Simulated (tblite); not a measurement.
# How the settings of tblite move a run on Ga₂AsN

Simulated with tblite 0.8.0. This is a test of settings. The cell was built from a prototype and was relaxed with r2SCAN in plane waves (unnamed code). It may be hypothetical. All runs are without spin polarisation.

Space group R3m (No. 160), trigonal; conventional cell a = 3.593 Å, c = 17.950 Å, 16.72 Å³ an atom. Around N lie 4 Ga at 1.95–2.14 Å; around As lie 4 Ga at 2.33–2.44 Å; around Ga lie 3 N at 2.14 Å and 1 As at 2.44 Å; around Ga lie 1 N at 1.95 Å and 3 As at 2.33 Å.

The base run uses GFN1-xTB on a cluster of 108 atoms.

```python
import json
from ase import Atoms
from ase.build import make_supercell
from ase.units import Bohr, GPa, Hartree
from tblite.interface import Calculator

atoms = Atoms(['N', 'As', 'Ga', 'Ga'],
              cell=[[1.79642737, 1.03716783, 5.98328165], [-1.79642737, 1.03716783, 5.98328165], [0.0, -2.07433566, 5.98328165]],
              scaled_positions=[[0.000859172, 0.000859172, 0.000859172], [0.501951213, 0.501951213, 0.501951213], [0.637832111, 0.637832111, 0.637832111], [0.109357504, 0.109357504, 0.109357504]],
              pbc=True)
cluster = make_supercell(atoms, [[0, 3, -3], [3, -3, 0], [-1, -1, -1]])
calc = Calculator('GFN1-xTB', cluster.numbers, cluster.positions / Bohr, lattice=cluster.cell[:] / Bohr, periodic=cluster.pbc)
calc.set('temperature', 0.02 / Hartree)
calc.set('max-iter', 150)
res = calc.singlepoint()
levels = res.get('orbital-energies') * Hartree
nv = round(res.get('orbital-occupations').sum() / 2)
cells = len(cluster) // len(atoms)
out = {'energy_per_cell': res.get('energy') * Hartree / cells, 'homo': levels[nv - 1], 'lumo': levels[nv],
       'stress': (-res.get('virial') * Hartree / cluster.get_volume() / GPa).tolist(), 'charges': res.get('charges')[:len(atoms)].tolist(), 'electrons': 2 * nv / cells}
json.dump(out, open('results.json', 'w'))
for key, value in out.items():
    print(key, value)
```

Command: `python run.py`. It took 20 s on 1 thread of Arm Neoverse V1 (shared host), peak memory 0.19 GiB.

It converged with no gap at the points read and a pressure of 10.97 GPa (positive in compression). xTB was fitted to molecules, so gaps, charges and pressures of solids can be far off.

Each further run moved one setting: accuracy (scale of the thresholds); temperature (electronic temperature in eV); mixer-damping (damping of the charge mixer); cluster (size of the cluster in conventional cells). Changes are from the base run, which isn't itself converged in every setting; energies of another Hamiltonian, functional, basis or charge aren't compared, and those at a high electronic temperature are mostly its entropy term.

```tsv
setting	how it ended	gap change (eV)	energy change (meV/atom)	pressure change (GPa)	time (s)
accuracy = 0.01	converged	0.00	0.0	0.00	23
accuracy = 10.0	converged	0.00	0.0	0.00	19
temperature = 0.1	converged	0.00	-6.3	-0.19	16
mixer-damping = 1.0 (poor on purpose)	converged	0.00	0.0	0.00	34
cluster = 1x1x1 (poor on purpose)	converged	0.00	4869.3	61.45	1.7
```

accuracy = 0.01 changes nothing that matters here. accuracy = 10.0 changes nothing that matters here. mixer-damping = 1.0 changes nothing that matters here.

The runs are scalar-relativistic, without spin-orbit coupling.
